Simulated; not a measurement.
# NaNbSe2: the cost of one run

Computed with an electronic-structure code (DFT LDA+U (U_eff = 2 eV on Nb d), plane waves, PAW, unless a step's input says otherwise).

## (1) Starting point

Symmetry: P6_3/mmc, No. 194, hexagonal system. Conventional cell: a = 3.476 Å, b = 3.476 Å, c = 15.366 Å, α = 90.00°, β = 90.00°, γ = 120.00°. Around Na (site symmetry -3m) lie 6 Se at 2.95 Å. Nb (site symmetry -6m2) has 6 Se at 2.61 Å as nearest neighbours. Se (site symmetry 3m) has 3 Nb at 2.61 Å and 3 Na at 2.95 Å as nearest neighbours.

As a file:

```
Na Nb Se
1.0
     3.47600    0.00000    0.00000
    -1.73800    3.01030    0.00000
     0.00000    0.00000   15.36600
Na Nb Se
2 2 4
Direct
  0.00000 0.00000 0.00000
  0.00000 0.00000 0.50000
  0.00000 0.00000 0.25000
  0.00000 0.00000 0.75000
  0.33333 0.66667 0.14100
  0.66667 0.33333 0.64100
  0.33333 0.66667 0.35900
  0.66667 0.33333 0.85900
```

Magnetic order typed: opposed in the cell.

## (2) From atoms, symmetry kept, no search

Contents of input.yaml:

```yaml
crystal:
  lattice:
    - [3.47599849, 0.0, 0.0]
    - [-1.73799924, 3.01030299, 0.0]
    - [0.0, 0.0, 15.36600155]
  atoms:
    - { symbol: Na, position: [0.0, 0.0, 0.0] }
    - { symbol: Na, position: [0.0, 0.0, 0.5] }
    - { symbol: Nb, position: [0.0, 0.0, 0.25], spin: 2.0 }
    - { symbol: Nb, position: [0.0, 0.0, 0.75], spin: -2.0 }
    - { symbol: Se, position: [0.3333333333, 0.6666666667, 0.141] }
    - { symbol: Se, position: [0.6666666667, 0.3333333333, 0.641] }
    - { symbol: Se, position: [0.3333333333, 0.6666666667, 0.359] }
    - { symbol: Se, position: [0.6666666667, 0.3333333333, 0.859] }
basis:
  ecutwfc: 420
  ecutrho_ratio: 4
kpoints:
  mp_grid: { grid: [6, 6, 2] }
hamiltonian:
  xc: lda
  hubbard:
    sites: [{ site: 2, l: d, u_eff: 2.0 }, { site: 3, l: d, u_eff: 2.0 }]
scf:
  occupations: { method: gaussian, width: 0.05 }
  lower_state_search: "off"
  max_iter: 150
output:
  forces: true
  stress: true
  eigenvalues: true
  populations: true
  hubbard: { sites: [{ site: 2, l: d }, { site: 3, l: d }] }
magnetization:
  spin_polarized: true
```

The run is started by

```
> dft run input.yaml --threads 4 --pin off --max-ram 6144MiB --backend cpu --events-out ev --progress --plain --runs-dir out
```

Q: Estimate wall time and peak memory on 4 threads of Arm Neoverse V1, shared host.

About 16 s, with a peak of 0.69 GiB.
